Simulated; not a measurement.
**LaSi (FeB type): how the settings move a single-point run**

How sensitive is a single-point run of LaSi (FeB type) to its settings? A reference run comes first, then four runs with altered input.

Method: reference: DFT r2SCAN, scalar-relativistic, plane waves, PAW.

2 further runs of the same task are left out: 2 that didn't finish.

**1. The structure to begin with**

It takes space group Pnma (No. 62, orthorhombic). Conventional cell: a = 8.494 Å, b = 4.010 Å, c = 6.074 Å, α = 90.00°, β = 90.00°, γ = 90.00°. La (site symmetry m) has 7 Si at 3.16 to 3.31 Å as nearest neighbours. Around Si (site symmetry m) lie 2 Si at 2.51 Å and 7 La at 3.16 to 3.31 Å.

As a file:

```
La Si
1.0
     8.49418    0.00000    0.00000
     0.00000    4.01028    0.00000
     0.00000    0.00000    6.07376
La Si
4 4
Direct
  0.82000 0.25000 0.11336
  0.32000 0.25000 0.38664
  0.18000 0.75000 0.88664
  0.68000 0.75000 0.61336
  0.96689 0.25000 0.61593
  0.46689 0.25000 0.88407
  0.03311 0.75000 0.38407
  0.53311 0.75000 0.11593
```

**2. Reference**

Contents of input.yaml:

```yaml
crystal:
  lattice:
    - [8.4941779604, 0.0, 0.0]
    - [0.0, 4.0102794965, 0.0]
    - [0.0, 0.0, 6.0737607087]
  atoms:
    - { symbol: La, position: [0.8200046519, 0.25, 0.1133621997] }
    - { symbol: La, position: [0.3200046519, 0.25, 0.3866378003] }
    - { symbol: La, position: [0.1799953481, 0.75, 0.8866378003] }
    - { symbol: La, position: [0.6799953481, 0.75, 0.6133621997] }
    - { symbol: Si, position: [-0.0331131426, 0.25, 0.6159307731] }
    - { symbol: Si, position: [0.4668868574, 0.25, 0.8840692269] }
    - { symbol: Si, position: [1.0331131426, 0.75, 0.3840692269] }
    - { symbol: Si, position: [0.5331131426, 0.75, 0.1159307731] }
basis:
  ecutwfc: 500
  ecutrho_ratio: 4
kpoints:
  mp_grid: { grid: [4, 8, 6] }
  band_path:
    path:
      - [[0.0, 0.0, 0.0], [0.5, 0.0, 0.0], [0.5, 0.5, 0.0], [0.0, 0.5, 0.0], [0.0, 0.0, 0.0], [0.0, 0.0, 0.5], [0.5, 0.0, 0.5], [0.5, 0.5, 0.5], [0.0, 0.5, 0.5], [0.0, 0.0, 0.5]]
      - [[0.5, 0.0, 0.0], [0.5, 0.0, 0.5]]
      - [[0.0, 0.5, 0.0], [0.0, 0.5, 0.5]]
      - [[0.5, 0.5, 0.0], [0.5, 0.5, 0.5]]
    npoints: 14
hamiltonian:
  xc: r2scan
scf:
  occupations: { method: gaussian, width: 0.05 }
  n_extra_bands: 31
output:
  forces: true
  stress: true
  eigenvalues: true
  populations: true
  hubbard: { sites: [{ species: La, l: f }] }
  dos: { projected: true, de: 0.02, nscf_kmesh: { grid: [6, 12, 9] } }
  bader: true
  write_density: true
  write_potential: true
  elf: true
  volumetric_format: npy
```

Command:

```sh
dft run input.yaml --threads 4 --pin off --max-ram 8192MiB --backend cpu --events-out ev --progress --plain --runs-dir out
```

Excerpt of the output:

```text
[...]
Basis set: ecut = 500 eV, 5235 PW (Γ), exchange–correlation on 256×120×180 points (64 copies of the dense FFT grid, shifted against one another)
[...]
k-points: 60 of 192
[...]
SCF iter   1: F=—  HF=-27621.083096 eV  |F-HF|=—  |Δ(HF+E_count)|=         —  Δρ=7.19e-3  dr2=1.32e-1  dr2_τ=2.83e-2  ethr=1.77e-3  ⟨swp⟩=6.2  Hψ=16381  notcnv=0  defer=146
preconditioner: auto → Kerker (q_TF=auto, 2.220 Å⁻¹)  [metal: Δε(μ)=0.031 eV  Ē_g=12.224 eV  σ=0.050 eV  W_gap=0.34  n_scr=44 (ndim 8)  ℏωp=18.6 eV  f_vac=0.000  D(μ)=4.84/eV (n_scr^D=32)]
SCF iter   2: F=—  HF=-27621.344937 eV  |F-HF|=—  |Δ(HF+E_count)|=   2.62e-1  Δρ=4.29e-3  dr2=5.47e-2  dr2_τ=9.49e-4  ethr=2.20e-4  ⟨swp⟩=3.0  Hψ=6686  notcnv=0  defer=1491
[...]
SCF iter   7: F=—  HF=-27621.339658 eV  |F-HF|=—  |Δ(HF+E_count)|=   7.59e-7  Δρ=5.21e-6  dr2=1.53e-7  dr2_τ=8.83e-10  ethr=6.24e-9  ⟨swp⟩=3.0  Hψ=4142  notcnv=0  defer=1491
SCF iter   8: F=-27621.339658 eV  HF=-27621.339658 eV  |F-HF|=2.20e-9  |Δ(HF+E_count)|=   2.58e-8  Δρ=1.67e-6  dr2=1.46e-8  dr2_τ=7.72e-11  ethr=1.67e-10  ⟨swp⟩=15.1  Hψ=29395  notcnv=0
[...]
SCF converged after 8 iterations
Free energy (F): -27621.339658 eV
[...]
E sigma→0 (E₀):  -27621.336529 eV
[...]
Fermi energy:    10.686018 eV
[...]
  P = ⅓ Tr σ = 0.0183 GPa (0.183 kbar)
[...]
```

It took 31 s on 4 threads of AMD EPYC 9R45 (Zen 5), shared host; peak memory 2.1 GiB.

**3. Variant: ecutrho_ratio 12, eigensolver.kind davidson, preconditioner kerker_dos**

Contents of input.yaml:

```yaml
crystal:
  lattice:
    - [8.4941779604, 0.0, 0.0]
    - [0.0, 4.0102794965, 0.0]
    - [0.0, 0.0, 6.0737607087]
  atoms:
    - { symbol: La, position: [0.8200046519, 0.25, 0.1133621997] }
    - { symbol: La, position: [0.3200046519, 0.25, 0.3866378003] }
    - { symbol: La, position: [0.1799953481, 0.75, 0.8866378003] }
    - { symbol: La, position: [0.6799953481, 0.75, 0.6133621997] }
    - { symbol: Si, position: [-0.0331131426, 0.25, 0.6159307731] }
    - { symbol: Si, position: [0.4668868574, 0.25, 0.8840692269] }
    - { symbol: Si, position: [1.0331131426, 0.75, 0.3840692269] }
    - { symbol: Si, position: [0.5331131426, 0.75, 0.1159307731] }
basis:
  ecutwfc: 500
  ecutrho_ratio: 12
kpoints:
  mp_grid: { grid: [4, 8, 6] }
hamiltonian:
  xc: r2scan
scf:
  occupations: { method: gaussian, width: 0.05 }
  eigensolver: { kind: davidson }
  mixing: { preconditioner: kerker_dos }
output:
  forces: true
  stress: true
```

Command:

```sh
dft run input.yaml --threads 4 --pin off --max-ram 8192MiB --backend cpu --events-out ev --progress --plain --runs-dir out
```

Log (excerpt; [...] marks lines left out):

```text
Warning: RAYON_NUM_THREADS=4 ignored (pool sized by the plan → 4); use --threads N
[...]
Pseudopotentials: kind: paw
Pseudopotential: La, paw, valence charge 11, recommended cutoff 500 eV (meta_gga), La.paw
Pseudopotential: Si, paw, valence charge 4, recommended cutoff 500 eV (meta_gga), Si.paw
Functional definition: r2SCAN
[...]
Crystal: 8 atoms, lattice volume = 206.897 Å³
Basis set: ecut = 500 eV, 5235 PW (Γ), exchange–correlation on 432×216×320 points (64 copies of the dense FFT grid, shifted against one another)
Bands: 38, of which v1, the nominal top of the filled ones, is band 30 counted from 1 (29 counted from 0)
Symmetry: 8 space group operations
Space group: Pnma (ITA 62), of the structure as read, at distance tolerance 5.9e-5 Å
k-points: 60 of 192
[...]
SCF iter   1: F=—  HF=-27621.072591 eV  |F-HF|=—  |Δ(HF+E_count)|=         —  Δρ=6.98e-3  dr2=1.23e-1  dr2_τ=2.83e-2  ethr=1.77e-3  ⟨swp⟩=8.2  Hψ=14560  notcnv=0
[...]
SCF iter   8: F=-27621.339657 eV  HF=-27621.339657 eV  |F-HF|=3.43e-9  |Δ(HF+E_count)|=   5.41e-9  Δρ=2.30e-6  dr2=2.26e-8  dr2_τ=1.17e-10  ethr=4.48e-10  ⟨swp⟩=4.6  Hψ=5605  notcnv=0  defer=15
[...]
SCF converged after 8 iterations
Free energy (F): -27621.339657 eV
[...]
E sigma→0 (E₀):  -27621.336528 eV
Entropy (-TS):   -0.006259 eV (-0.782 meV/atom)
Fermi energy:    10.686019 eV
[...]
--- Forces (eV/Å), atoms counted from 1 ---
  atom   1  La     0.00694404     0.00000000    -0.00771972
  atom   2  La     0.00694404     0.00000000     0.00771972
  atom   3  La    -0.00694404     0.00000000     0.00771972
  atom   4  La    -0.00694404     0.00000000    -0.00771972
  atom   5  Si     0.00227443     0.00000000    -0.00273504
  atom   6  Si     0.00227443    -0.00000000     0.00273504
  atom   7  Si    -0.00227443     0.00000000     0.00273504
  atom   8  Si    -0.00227443    -0.00000000    -0.00273504
[...]
--- Stress (GPa, compression-positive) ---
        0.018004       0.000000       0.000000
        0.000000       0.031652      -0.000000
        0.000000      -0.000000       0.005166
  P = ⅓ Tr σ = 0.0183 GPa (0.183 kbar)
```

It took 9 s on 4 threads of AMD EPYC 9R45 (Zen 5), shared host; peak memory 3.3 GiB.

Changing the numerical grids, solver and mixing hardly moves the energy: 0.0 meV/atom.

**4. Variant: hubbard.sites [{species: La, l: f, u_eff: 6.0}], hubbard.double_counting fll, occupations.method cold, occupations.width 0.3, accuracy high**

Contents of input.yaml:

```yaml
crystal:
  lattice:
    - [8.4941779604, 0.0, 0.0]
    - [0.0, 4.0102794965, 0.0]
    - [0.0, 0.0, 6.0737607087]
  atoms:
    - { symbol: La, position: [0.8200046519, 0.25, 0.1133621997] }
    - { symbol: La, position: [0.3200046519, 0.25, 0.3866378003] }
    - { symbol: La, position: [0.1799953481, 0.75, 0.8866378003] }
    - { symbol: La, position: [0.6799953481, 0.75, 0.6133621997] }
    - { symbol: Si, position: [-0.0331131426, 0.25, 0.6159307731] }
    - { symbol: Si, position: [0.4668868574, 0.25, 0.8840692269] }
    - { symbol: Si, position: [1.0331131426, 0.75, 0.3840692269] }
    - { symbol: Si, position: [0.5331131426, 0.75, 0.1159307731] }
basis:
  ecutwfc: 500
  ecutrho_ratio: 4
kpoints:
  mp_grid: { grid: [4, 8, 6] }
hamiltonian:
  xc: r2scan
  hubbard: { sites: [{ species: La, l: f, u_eff: 6.0 }], double_counting: fll }
scf:
  occupations: { method: cold, width: 0.3 }
output:
  forces: true
  stress: true
  write_density: true
  write_potential: true
  elf: true
  volumetric_format: npy
accuracy: high
```

Command:

```sh
dft run input.yaml --threads 4 --pin off --max-ram 8192MiB --backend cpu --events-out ev --progress --plain --runs-dir out
```

Log (excerpt; [...] marks lines left out):

```text
Warning: RAYON_NUM_THREADS=4 ignored (pool sized by the plan → 4); use --threads N
La: projections on atomic orbitals take those of the free atom [Kr 4d10] 4f0 5s2 5p6 5d1 6s2, of charge +0.00 (hamiltonian.pseudopotentials.projection_atoms); the dataset's partial waves leave at most 1.9e-5 of an orbital's norm unspanned inside its sphere
Si: projections on atomic orbitals take those of the free atom [Ne] 3s2 3p2, of charge +0.00 (hamiltonian.pseudopotentials.projection_atoms); the dataset's partial waves leave at most 6.1e-8 of an orbital's norm unspanned inside its sphere
[...]
[... 4 set-up lines as earlier in the session ...]
[...]
Crystal: 8 atoms, lattice volume = 206.897 Å³
[...]
Free energy (F): -27620.363525 eV
[...]
E sigma→0 (E₀):  -27620.359512 eV
Entropy (-TS):   -0.012039 eV (-1.505 meV/atom)
Fermi energy:    10.750487 eV
[...]
--- Forces (eV/Å), atoms counted from 1 ---
  atom   1  La     0.04563352     0.00000000    -0.00621592
  atom   2  La     0.04563352     0.00000000     0.00621592
  atom   3  La    -0.04563352     0.00000000     0.00621592
  atom   4  La    -0.04563352     0.00000000    -0.00621592
  atom   5  Si     0.01968399     0.00000000    -0.02755835
  atom   6  Si     0.01968399     0.00000000     0.02755835
  atom   7  Si    -0.01968399     0.00000000     0.02755835
  atom   8  Si    -0.01968399     0.00000000    -0.02755835
[...]
--- Stress (GPa, compression-positive) ---
        1.230908       0.000000       0.000000
        0.000000       1.142360      -0.000000
        0.000000      -0.000000       1.316488
  P = ⅓ Tr σ = 1.2299 GPa (12.299 kbar)
--- Band table (eV; the first three rows and the last of 60) ---
[...]
Occupation matrices written to <dir>
```

Run time: 10 s. Hardware: 4 threads of AMD EPYC 9R45 (Zen 5), shared host; peak memory 2.8 GiB.

Changing the Hubbard U, smearing and accuracy level moves the energy by +122.1 meV/atom (σ→0 values), and the pressure goes from 0.0 to 1.2 GPa and the largest force goes from 0.01 to 0.05 eV/Å. The U term adds an energy of its own, so the shift says nothing about which run is better.

**5. Changing settings: xc revpbe, accuracy medium**

Contents of input.yaml:

```yaml
crystal:
  lattice:
    - [8.4941779604, 0.0, 0.0]
    - [0.0, 4.0102794965, 0.0]
    - [0.0, 0.0, 6.0737607087]
  atoms:
    - { symbol: La, position: [0.8200046519, 0.25, 0.1133621997] }
    - { symbol: La, position: [0.3200046519, 0.25, 0.3866378003] }
    - { symbol: La, position: [0.1799953481, 0.75, 0.8866378003] }
    - { symbol: La, position: [0.6799953481, 0.75, 0.6133621997] }
    - { symbol: Si, position: [-0.0331131426, 0.25, 0.6159307731] }
    - { symbol: Si, position: [0.4668868574, 0.25, 0.8840692269] }
    - { symbol: Si, position: [1.0331131426, 0.75, 0.3840692269] }
    - { symbol: Si, position: [0.5331131426, 0.75, 0.1159307731] }
basis:
  ecutwfc: 500
  ecutrho_ratio: 4
kpoints:
  mp_grid: { grid: [4, 8, 6] }
hamiltonian:
  xc: revpbe
scf:
  occupations: { method: gaussian, width: 0.05 }
output:
  forces: true
  stress: true
  write_density: true
  write_potential: true
  elf: true
  volumetric_format: npy
accuracy: medium
```

Command:

```sh
dft run input.yaml --threads 4 --pin off --max-ram 8192MiB --backend cpu --events-out ev --progress --plain --runs-dir out
```

Log (excerpt; [...] marks lines left out):

```text
Warning: RAYON_NUM_THREADS=4 ignored (pool sized by the plan → 4); use --threads N
[...]
[... 1 set-up line as earlier in the session ...]
Pseudopotential: La, paw, valence charge 11, recommended cutoff 420 eV (normal), La.paw
Pseudopotential: Si, paw, valence charge 4, recommended cutoff 420 eV (normal), Si.paw
Functional definition: revPBE
[...]
Crystal: 8 atoms, lattice volume = 206.897 Å³
Basis set: ecut = 500 eV, 5235 PW (Γ), exchange–correlation on 128×60×90 points (8 copies of the dense FFT grid, shifted against one another)
Bands: 38, of which v1, the nominal top of the filled ones, is band 30 counted from 1 (29 counted from 0)
[... 2 set-up lines as earlier in the session ...]
k-points: 60 of 192
[...]
SCF iter   1: F=—  HF=-27585.833534 eV  |F-HF|=—  |Δ(HF+E_count)|=         —  Δρ=3.09e-3  dr2=2.95e-2  ethr=1.77e-3  ⟨swp⟩=7.1  Hψ=11813  notcnv=0
[...]
SCF converged after 6 iterations
Free energy (F): -27585.829702 eV
[...]
E sigma→0 (E₀):  -27585.826234 eV
Entropy (-TS):   -0.006937 eV (-0.867 meV/atom)
Fermi energy:    10.634932 eV
[...]
--- Forces (eV/Å), atoms counted from 1 ---
  atom   1  La     0.00543989    -0.00000000     0.00461100
  atom   2  La     0.00543989    -0.00000000    -0.00461100
  atom   3  La    -0.00543989    -0.00000000    -0.00461100
  atom   4  La    -0.00543989    -0.00000000     0.00461100
  atom   5  Si    -0.01645002     0.00000000     0.04476897
  atom   6  Si    -0.01645002     0.00000000    -0.04476897
  atom   7  Si     0.01645002     0.00000000    -0.04476897
  atom   8  Si     0.01645002     0.00000000     0.04476897
[...]
--- Stress (GPa, compression-positive) ---
        0.440334       0.000000       0.000000
        0.000000       0.786055      -0.000000
        0.000000      -0.000000       0.648092
  P = ⅓ Tr σ = 0.6248 GPa (6.248 kbar)
--- Band table (eV; the first three rows and the last of 60) ---
[...]
```

Wall time 3.9 s (4 threads of AMD EPYC 9R45 (Zen 5), shared host); peak memory 1 GiB.

After a change of functional the difference of the totals has no physical meaning; the pressure goes from 0.0 to 0.6 GPa and the largest force goes from 0.01 to 0.05 eV/Å. The accuracy level changed too.

**6. Changed: hubbard.sites [{species: La, l: f, u_eff: 1.0}], hubbard.double_counting fll**

Contents of input.yaml:

```yaml
crystal:
  lattice:
    - [8.4941779604, 0.0, 0.0]
    - [0.0, 4.0102794965, 0.0]
    - [0.0, 0.0, 6.0737607087]
  atoms:
    - { symbol: La, position: [0.8200046519, 0.25, 0.1133621997] }
    - { symbol: La, position: [0.3200046519, 0.25, 0.3866378003] }
    - { symbol: La, position: [0.1799953481, 0.75, 0.8866378003] }
    - { symbol: La, position: [0.6799953481, 0.75, 0.6133621997] }
    - { symbol: Si, position: [-0.0331131426, 0.25, 0.6159307731] }
    - { symbol: Si, position: [0.4668868574, 0.25, 0.8840692269] }
    - { symbol: Si, position: [1.0331131426, 0.75, 0.3840692269] }
    - { symbol: Si, position: [0.5331131426, 0.75, 0.1159307731] }
basis:
  ecutwfc: 500
  ecutrho_ratio: 4
kpoints:
  mp_grid: { grid: [4, 8, 6] }
hamiltonian:
  xc: r2scan
  hubbard: { sites: [{ species: La, l: f, u_eff: 1.0 }], double_counting: fll }
scf:
  occupations: { method: gaussian, width: 0.05 }
output:
  forces: true
  stress: true
  write_density: true
  write_potential: true
  elf: true
  volumetric_format: npy
```

Command:

```sh
dft run input.yaml --threads 4 --pin off --max-ram 8192MiB --backend cpu --events-out ev --progress --plain --runs-dir out
```

Log (excerpt; [...] marks lines left out):

```text
Warning: RAYON_NUM_THREADS=4 ignored (pool sized by the plan → 4); use --threads N
La: projections on atomic orbitals take those of the free atom [Kr 4d10] 4f0 5s2 5p6 5d1 6s2, of charge +0.00 (hamiltonian.pseudopotentials.projection_atoms); the dataset's partial waves leave at most 1.9e-5 of an orbital's norm unspanned inside its sphere
Si: projections on atomic orbitals take those of the free atom [Ne] 3s2 3p2, of charge +0.00 (hamiltonian.pseudopotentials.projection_atoms); the dataset's partial waves leave at most 6.1e-8 of an orbital's norm unspanned inside its sphere
[...]
[... 4 set-up lines as earlier in the session ...]
[...]
Crystal: 8 atoms, lattice volume = 206.897 Å³
[...]
SCF converged after 8 iterations
Free energy (F): -27621.099766 eV
[...]
E sigma→0 (E₀):  -27621.096513 eV
Entropy (-TS):   -0.006506 eV (-0.813 meV/atom)
Fermi energy:    10.698189 eV
[...]
--- Forces (eV/Å), atoms counted from 1 ---
  atom   1  La     0.01770450     0.00000000    -0.00784076
  atom   2  La     0.01770450     0.00000000     0.00784076
  atom   3  La    -0.01770450    -0.00000000     0.00784076
  atom   4  La    -0.01770450     0.00000000    -0.00784076
  atom   5  Si     0.00664923     0.00000000    -0.00109066
  atom   6  Si     0.00664923    -0.00000000     0.00109066
  atom   7  Si    -0.00664923    -0.00000000     0.00109066
  atom   8  Si    -0.00664923    -0.00000000    -0.00109066
[...]
--- Stress (GPa, compression-positive) ---
        0.244356       0.000000       0.000000
        0.000000       0.236024      -0.000000
        0.000000      -0.000000       0.296255
  P = ⅓ Tr σ = 0.2589 GPa (2.589 kbar)
--- Band table (eV; the first three rows and the last of 60) ---
[...]
Occupation matrices written to <dir>
```

It took 7.9 s on 4 threads of AMD EPYC 9R45 (Zen 5), shared host; peak memory 2.1 GiB.

Changing the Hubbard U moves the energy by +30.0 meV/atom. The U term adds an energy of its own, so the shift says nothing about which run is better.

**7. Side by side**

```
                                                                                                                                           run     ending                                                energy change  pressure (GPa)  gap (eV)  force (eV/Å)  cycles   time
                                                                                                                                     reference  converged                                                            0             0.0      0.00          0.01       8   31 s
                                                                     1: ecutrho_ratio 12, eigensolver.kind davidson, preconditioner kerker_dos  converged                                                 0.0 meV/atom             0.0      0.00          0.01       8    9 s
2: hubbard.sites [{species: La, l: f, u_eff: 6.0}], hubbard.double_counting fll, occupations.method cold, occupations.width 0.3, accuracy high  converged  +122.1 meV/atom (σ→0) (U changed: no physical gain or loss)             1.2      0.00          0.05      10   10 s
                                                                                                                 3: xc revpbe, accuracy medium  converged                                               not comparable             0.6      0.00          0.05       6  3.9 s
                                                               4: hubbard.sites [{species: La, l: f, u_eff: 1.0}], hubbard.double_counting fll  converged         +30.0 meV/atom (U changed: no physical gain or loss)             0.3      0.00          0.02       8  7.9 s
```

Times don't compare one to one where runs were asked for different outputs or read a saved state (see the inputs); cycles may leave out searches for a lower state.

Residual by cycle in the longest SCF loop of each run; runs are numbered as in the table. The quantity is the density residual dr2, in eV.

```
cycle  reference    run 1    run 2    run 3    run 4
    1      0.132    0.123     1.35   0.0295     1.25
    2     0.0547   0.0515    0.531  0.00865    0.484
    3     0.0017  0.00193   0.0122   4.4e-4   0.0137
    4     4.3e-4   3.5e-4   0.0017   3.4e-5  0.00166
    5     7.2e-5   4.5e-5   1.3e-4   1.7e-6   1.9e-4
    6     3.7e-6   2.1e-6   1.0e-5   8.0e-8   1.1e-5
    7     1.5e-7   3.2e-7   4.6e-7        -   4.5e-7
    8     1.5e-8   2.3e-8   2.9e-8        -   2.6e-8
    9          -        -   1.3e-9        -        -
   10          -        -  7.1e-11        -        -
```

«ecutrho_ratio 12, eigensolver.kind davidson, preconditioner kerker_dos» leaves the energy as it was. A changed U is a change of model: its shifts are not errors of convergence.
